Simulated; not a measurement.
This is a relaxation of cell and atoms with a plane-wave code on a 15-atom cell of Y2Sc4O9 built on the B-type structure (relaxed group C2/m); the level of theory is r2SCAN. The starting cell comes from a relaxation with PBE.

```yaml
crystal:
  lattice:
    - [6.885012919, -1.6499120368, -0.0746142086]
    - [6.885012919, 1.6499120368, -0.0746142086]
    - [-1.5901437436, 0.0, 8.060064413]
  atoms:
    - { symbol: "Y", position: [0.6341763405, 0.6341763405, 0.4839533606] }
    - { symbol: "Y", position: [0.3658236595, 0.3658236595, 0.5160466394] }
    - { symbol: Sc, position: [0.0295142419, 0.0295142419, 0.8232768239] }
    - { symbol: Sc, position: [0.6926386731, 0.6926386731, 0.1307797931] }
    - { symbol: Sc, position: [0.3073613269, 0.3073613269, 0.8692202069] }
    - { symbol: Sc, position: [0.9704857581, 0.9704857581, 0.1767231761] }
    - { symbol: O, position: [0.1226210327, 0.1226210327, 0.2700065003] }
    - { symbol: O, position: [0.8258081167, 0.8258081167, 0.0327197709] }
    - { symbol: O, position: [0.7844198553, 0.7844198553, 0.3673840804] }
    - { symbol: O, position: [0.4672596201, 0.4672596201, 0.3297982455] }
    - { symbol: O, position: [0.5327403799, 0.5327403799, 0.6702017545] }
    - { symbol: O, position: [0.5, 0.5, 0.0] }
    - { symbol: O, position: [0.1741918833, 0.1741918833, 0.9672802291] }
    - { symbol: O, position: [0.2155801447, 0.2155801447, 0.6326159196] }
    - { symbol: O, position: [0.8773789673, 0.8773789673, 0.7299934997] }
kpoints:
  mp_grid: { grid: [8, 8, 4] }
hamiltonian:
  xc: r2scan
scf:
  occupations: { method: fermi_dirac, width: 0.02 }
relax:
  f_tol: 0.005
  cell: {}
```

The trajectory has 8 recorded frames, each with fractional positions and then forces in eV/Å along x, y and z. The last, and any step after a large change of cell, is solved on a basis re-selected at its cell; pressure is positive in compression.

Step 1: energy 0.0 meV/atom from step 1, largest force component 0.040 eV/Å, pressure -3.13 GPa; a = 7.080 Å, b = 7.080 Å, c = 8.215 Å, α = 101.45°, β = 101.45°, γ = 26.95°
```
Y  0.6342 0.6342 0.4840     0.022   0.000   0.002
Y  0.3658 0.3658 0.5160    -0.022   0.000  -0.002
Sc 0.0295 0.0295 0.8233     0.000   0.000   0.018
Sc 0.6926 0.6926 0.1308     0.001   0.000   0.013
Sc 0.3074 0.3074 0.8692    -0.001   0.000  -0.013
Sc 0.9705 0.9705 0.1767     0.000   0.000  -0.018
O  0.1226 0.1226 0.2700    -0.030   0.000  -0.040
O  0.8258 0.8258 0.0327     0.019   0.000  -0.010
O  0.7844 0.7844 0.3674    -0.036   0.000   0.001
O  0.4673 0.4673 0.3298     0.025   0.000  -0.040
O  0.5327 0.5327 0.6702    -0.025   0.000   0.040
O  0.5000 0.5000 0.0000     0.000   0.000   0.000
O  0.1742 0.1742 0.9673    -0.019   0.000   0.010
O  0.2156 0.2156 0.6326     0.036   0.000  -0.001
O  0.8774 0.8774 0.7300     0.030   0.000   0.040
```

Step 2: energy -2.1 meV/atom from step 1, largest force component 0.130 eV/Å, pressure +0.47 GPa; a = 7.022 Å, b = 7.022 Å, c = 8.167 Å, α = 101.30°, β = 101.30°, γ = 26.99°
```
Y  0.6343 0.6343 0.4835    -0.060   0.000   0.053
Y  0.3657 0.3657 0.5165     0.060   0.000  -0.053
Sc 0.0295 0.0295 0.8233     0.126   0.000  -0.030
Sc 0.6921 0.6921 0.1310     0.058   0.000  -0.030
Sc 0.3079 0.3079 0.8690    -0.058   0.000   0.030
Sc 0.9705 0.9705 0.1767    -0.126   0.000   0.030
O  0.1229 0.1229 0.2705     0.011   0.000  -0.130
O  0.8258 0.8258 0.0330     0.053   0.000   0.025
O  0.7844 0.7844 0.3674    -0.018   0.000  -0.053
O  0.4674 0.4674 0.3306     0.037   0.000  -0.111
O  0.5326 0.5326 0.6694    -0.037   0.000   0.111
O  0.5000 0.5000 0.0000     0.000   0.000   0.000
O  0.1742 0.1742 0.9670    -0.053   0.000  -0.025
O  0.2156 0.2156 0.6326     0.018   0.000   0.053
O  0.8771 0.8771 0.7295    -0.011   0.000   0.130
```

Q: How does the relaxation go on, and where does it end?

A:
Step 3: energy -2.3 meV/atom from step 1, largest force component 0.046 eV/Å, pressure +0.07 GPa; a = 7.032 Å, b = 7.032 Å, c = 8.172 Å, α = 101.31°, β = 101.31°, γ = 26.96°
```
Y  0.6340 0.6340 0.4836     0.023   0.000  -0.010
Y  0.3660 0.3660 0.5164    -0.023   0.000   0.010
Sc 0.0300 0.0300 0.8238     0.006   0.000   0.011
Sc 0.6923 0.6923 0.1308    -0.031   0.000   0.037
Sc 0.3077 0.3077 0.8692     0.031   0.000  -0.037
Sc 0.9700 0.9700 0.1762    -0.006   0.000  -0.011
O  0.1224 0.1224 0.2691     0.046   0.000   0.003
O  0.8258 0.8258 0.0330     0.001   0.000   0.033
O  0.7842 0.7842 0.3672     0.007   0.000   0.006
O  0.4672 0.4672 0.3295    -0.009   0.000   0.035
O  0.5328 0.5328 0.6705     0.009   0.000  -0.035
O  0.5000 0.5000 0.0000     0.000   0.000   0.000
O  0.1742 0.1742 0.9670    -0.001   0.000  -0.033
O  0.2158 0.2158 0.6328    -0.007   0.000  -0.006
O  0.8776 0.8776 0.7309    -0.046   0.000  -0.003
```

Step 4: energy -2.4 meV/atom from step 1, largest force component 0.024 eV/Å, pressure 0.00 GPa; a = 7.031 Å, b = 7.031 Å, c = 8.173 Å, α = 101.33°, β = 101.33°, γ = 26.97°
```
Y  0.6341 0.6341 0.4835     0.003   0.000   0.006
Y  0.3659 0.3659 0.5165    -0.003   0.000  -0.006
Sc 0.0299 0.0299 0.8236     0.022   0.000   0.017
Sc 0.6923 0.6923 0.1307    -0.015   0.000   0.015
Sc 0.3077 0.3077 0.8693     0.015   0.000  -0.015
Sc 0.9701 0.9701 0.1764    -0.022   0.000  -0.017
O  0.1227 0.1227 0.2691     0.016   0.000  -0.005
O  0.8258 0.8258 0.0332     0.003   0.000   0.024
O  0.7843 0.7843 0.3672     0.004   0.000   0.015
O  0.4673 0.4673 0.3299     0.011   0.000   0.002
O  0.5327 0.5327 0.6701    -0.011   0.000  -0.002
O  0.5000 0.5000 0.0000     0.000   0.000   0.000
O  0.1742 0.1742 0.9668    -0.003   0.000  -0.024
O  0.2157 0.2157 0.6328    -0.004   0.000  -0.015
O  0.8773 0.8773 0.7309    -0.016   0.000   0.005
```

Step 5: energy -2.4 meV/atom from step 1, largest force component 0.011 eV/Å, pressure 0.00 GPa; a = 7.027 Å, b = 7.027 Å, c = 8.175 Å, α = 101.29°, β = 101.29°, γ = 26.98°
```
Y  0.6341 0.6341 0.4835     0.009   0.000   0.001
Y  0.3659 0.3659 0.5165    -0.009   0.000  -0.001
Sc 0.0300 0.0300 0.8236     0.006   0.000   0.009
Sc 0.6922 0.6922 0.1308    -0.003   0.000   0.008
Sc 0.3078 0.3078 0.8692     0.003   0.000  -0.008
Sc 0.9700 0.9700 0.1764    -0.006   0.000  -0.009
O  0.1229 0.1229 0.2687    -0.003   0.000  -0.004
O  0.8258 0.8258 0.0336     0.004   0.000   0.010
O  0.7843 0.7843 0.3675     0.011   0.000  -0.001
O  0.4674 0.4674 0.3299     0.005   0.000  -0.003
O  0.5326 0.5326 0.6701    -0.005   0.000   0.003
O  0.5000 0.5000 0.0000     0.000   0.000   0.000
O  0.1742 0.1742 0.9664    -0.004   0.000  -0.010
O  0.2157 0.2157 0.6325    -0.011   0.000   0.001
O  0.8771 0.8771 0.7313     0.003   0.000   0.004
```

Step 6 (rejected): energy -2.4 meV/atom from step 1, largest force component 0.023 eV/Å, pressure 0.00 GPa; a = 7.027 Å, b = 7.027 Å, c = 8.176 Å, α = 101.27°, β = 101.27°, γ = 26.97°
```
Y  0.6342 0.6342 0.4835    -0.023   0.000   0.006
Y  0.3658 0.3658 0.5165     0.023   0.000  -0.006
Sc 0.0300 0.0300 0.8238     0.011   0.000  -0.016
Sc 0.6922 0.6922 0.1309     0.008   0.000  -0.014
Sc 0.3078 0.3078 0.8691    -0.008   0.000   0.014
Sc 0.9700 0.9700 0.1762    -0.011   0.000   0.016
O  0.1229 0.1229 0.2685     0.012   0.000   0.004
O  0.8258 0.8258 0.0338     0.002   0.000  -0.006
O  0.7844 0.7844 0.3674    -0.008   0.000   0.007
O  0.4675 0.4675 0.3299     0.002   0.000  -0.001
O  0.5325 0.5325 0.6701    -0.002   0.000   0.001
O  0.5000 0.5000 0.0000     0.000   0.000   0.000
O  0.1742 0.1742 0.9662    -0.002   0.000   0.006
O  0.2156 0.2156 0.6326     0.008   0.000  -0.007
O  0.8771 0.8771 0.7315    -0.012   0.000  -0.004
```

Step 7: energy -2.4 meV/atom from step 1, largest force component 0.004 eV/Å, pressure 0.00 GPa; a = 7.027 Å, b = 7.027 Å, c = 8.176 Å, α = 101.29°, β = 101.29°, γ = 26.98°
```
Y  0.6341 0.6341 0.4835    -0.001   0.000   0.000
Y  0.3659 0.3659 0.5165     0.001   0.000   0.000
Sc 0.0300 0.0300 0.8236     0.001   0.000   0.001
Sc 0.6922 0.6922 0.1308    -0.002   0.000   0.002
Sc 0.3078 0.3078 0.8692     0.002   0.000  -0.002
Sc 0.9700 0.9700 0.1764    -0.001   0.000  -0.001
O  0.1229 0.1229 0.2686     0.002   0.000  -0.002
O  0.8258 0.8258 0.0337     0.000   0.000   0.001
O  0.7844 0.7844 0.3675     0.004   0.000   0.000
O  0.4674 0.4674 0.3299     0.002   0.000  -0.001
O  0.5326 0.5326 0.6701    -0.002   0.000   0.001
O  0.5000 0.5000 0.0000     0.000   0.000   0.000
O  0.1742 0.1742 0.9663     0.000   0.000  -0.001
O  0.2156 0.2156 0.6325    -0.004   0.000   0.000
O  0.8771 0.8771 0.7314    -0.002   0.000   0.002
```

Step 8: energy -2.2 meV/atom from step 1, largest force component 0.004 eV/Å, pressure +0.01 GPa; a = 7.027 Å, b = 7.027 Å, c = 8.176 Å, α = 101.29°, β = 101.29°, γ = 26.98°
```
Y  0.6341 0.6341 0.4835    -0.001   0.000   0.000
Y  0.3659 0.3659 0.5165     0.001   0.000   0.000
Sc 0.0300 0.0300 0.8236     0.001   0.000   0.001
Sc 0.6922 0.6922 0.1308    -0.002   0.000   0.002
Sc 0.3078 0.3078 0.8692     0.002   0.000  -0.002
Sc 0.9700 0.9700 0.1764    -0.001   0.000  -0.001
O  0.1229 0.1229 0.2686     0.002   0.000  -0.002
O  0.8258 0.8258 0.0337     0.000   0.000   0.001
O  0.7844 0.7844 0.3675     0.004   0.000   0.000
O  0.4674 0.4674 0.3299     0.002   0.000  -0.001
O  0.5326 0.5326 0.6701    -0.002   0.000   0.001
O  0.5000 0.5000 0.0000     0.000   0.000   0.000
O  0.1742 0.1742 0.9663     0.000   0.000  -0.001
O  0.2156 0.2156 0.6325    -0.004   0.000   0.000
O  0.8771 0.8771 0.7314    -0.002   0.000   0.002
```

In 7 steps the volume changed by -1.8 %; between the first SCF and the last, each on a basis chosen for its cell, the energy fell by 2.2 meV an atom. Final cell: space group C2/m (No. 12), monoclinic; conventional cell a = 13.666 Å, b = 3.278 Å, c = 8.176 Å, β = 101.6°, 11.96 Å³ an atom. Around Y lie 7 O at 2.21–2.43 Å; around Sc lie 6 O at 2.07–2.27 Å; around Sc lie 7 O at 2.09–2.63 Å; around O lie 3 Sc at 2.07–2.30 Å and 2 Y at 2.38 Å; around O lie 4 Sc at 2.08–2.13 Å; around O lie 1 Sc at 2.09 Å and 3 Y at 2.21–2.43 Å; around O lie 2 Sc at 2.07 Å and 2 Y at 2.26–2.37 Å; around O lie 6 Sc at 2.27–2.63 Å.

Q: What wall time did it need on 1 × NVIDIA H100 80GB HBM3 with 2 threads of AMD EPYC 7R13 Processor (Zen 3) (shared host), load about 1.9 per core, and how much host memory at the peak?

A: About 30 s, with a peak of 1.4 GiB.

These are computed values for a spin-unpolarised cell that may be hypothetical; none is a measurement.
